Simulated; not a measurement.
Computed with an electronic-structure code, DFT PBE, scalar-relativistic, plane waves, PAW. Settings: cutoff 420 eV, Γ-centred meshes spaced at most about 0.3 Å⁻¹, and about 0.25 Å⁻¹ or finer for metals (2π included), Gaussian smearing. No spin polarisation.

These are static total energies at zero pressure.

Question: Order these relaxed structures of Ta₂AlN₂ by energy, lowest first, with the energy over the lowest of them.
A.

```
Ta Al N
1.0
     3.77108    0.00000    0.00000
     0.00000    3.77108    0.00000
     0.00000    0.00000    6.09880
Ta Al N
2 1 2
Direct
  0.00000 0.50000 0.91408
  0.50000 0.00000 0.08592
  0.00000 0.00000 0.50000
  0.00000 0.00000 0.19534
  0.00000 0.00000 0.80466
```

B.

```
Ta Al N
1.0
     2.80595    0.00000    0.00000
     0.00000    2.80595    0.00000
     0.00000    0.00000    7.28790
Ta Al N
2 1 2
Direct
  0.00000 0.00000 0.79675
  0.00000 0.00000 0.20325
  0.50000 0.50000 0.50000
  0.00000 0.00000 0.50000
  0.50000 0.50000 0.00000
```

Answer: B (0 meV/atom), A (303 meV/atom). Forms: B P4/mmm; A P-4m2. Counting N atoms around Al and Ta (those within 1.25 times the shortest such distance or 1.15 times the sum of covalent radii; a plus sign parts nearer from farther groups): B has Ta 1+4, Al 4; A has Ta 2+2, Al 2. Both come from invented guesses. The lowest form computed isn't among them: it has space group I4/mmm (No. 139), 14.7 Å³/atom and lies 0.30 eV/atom below the best shown.

Spin–orbit coupling, which can matter for Ta, is left out. A magnetic state wasn't ruled out in cells without spin, among them P4/mmm, P-4m2. Cells relaxed within their symmetry can be saddle points. Some types were kept out of the candidates beforehand, so the set may lack a known form.
